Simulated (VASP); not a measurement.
# Rh: surface energy

Rh, slab, 10 atoms in the cell. PBE; PAW potentials Rh_pv (PBE set).

Crystal: Rh, Fm-3m; Vacuum (Å): 20; k-point spacing in the plane (1/Å): 0.12; Face: (1 1 1); Atomic planes: 10; Starting cell: bulk cell relaxed first with the same functional.

## Input

INCAR.step1:
```
SYSTEM = Rh
PREC = Accurate ; ENCUT = 440
EDIFF = 1E-6 ; ISMEAR = 1
SIGMA = 0.05 ; LREAL = .FALSE.
LASPH = .TRUE. ; ALGO = Normal
NELM = 120 ; LWAVE = .FALSE.
LCHARG = .FALSE. ; GGA = PE
KPAR = 4
```

INCAR.step2, as INCAR.step1 but for:
```
- EDIFF = 1E-6
+ EDIFF = 1E-7
+ LVHAR = .TRUE.
+ LVACPOTAV = .TRUE.
+ LDIPOL = .TRUE.
+ IDIPOL = 3
+ DIPOL = 0.5 0.5 0.5
+ AMIN = 0.01
```

KPOINTS.step1:
```
Automatic mesh
0
Gamma
  23 23 24
  0 0 0
```

KPOINTS.step2:
```
Automatic mesh
0
Gamma
  23 23 1
  0 0 0
```

POSCAR.step1:
```
Rh
1.0
    2.7011463402      0.0000000000      0.0000000000
   -1.3505731701      2.3392613500      0.0000000000
    1.3505731701      0.7797537834      2.2054767514
Rh
1
Direct
    0.0000000000      0.0000000000      0.0000000000
```

POSCAR.step2:
```
Rh
1.0
    2.7011463402      0.0000000000      0.0000000000
   -1.3505731701      2.3392613500      0.0000000000
    0.0000000000      0.0000000000     39.8492907627
Rh
10
Direct
    0.3333333333      0.1666666667      0.2509454951
    0.0000000000      0.5000000000      0.3062909407
    0.6666666667      0.8333333334      0.3616363862
    0.3333333334      0.1666666667      0.4169818317
    0.0000000001      0.5000000001      0.4723272772
    0.6666666668      0.8333333334      0.5276727228
    0.3333333335      0.1666666668      0.5830181683
    0.0000000002      0.5000000001      0.6383636138
    0.6666666669      0.8333333335      0.6937090593
    0.3333333336      0.1666666668      0.7490545049
```

Commands (each step's output is kept before the next begins):
```
cat potpaw_PBE.64/Rh_pv/POTCAR > POTCAR
cp INCAR.step1 INCAR
cp KPOINTS.step1 KPOINTS
cp POSCAR.step1 POSCAR
mpirun -np 4 vasp_std > vasp.out
rm WAVECAR CHG
cp INCAR.step2 INCAR
cp KPOINTS.step2 KPOINTS
cp POSCAR.step2 POSCAR
mpirun -np 4 vasp_std > vasp.out
```

## Result

- Surface energy, atoms not relaxed (J/m²): 2.03
- Work function, upper and lower face (eV): 5.16, 5.16

Work function: 5.16 eV on both faces.

Limits: The atoms keep their starting positions, so the number serves for convergence, not as the relaxed result.

VASP 6.6.1 took 384 s on 4 cores (Intel Xeon 6975P-C (Granite Rapids)), a shared host.
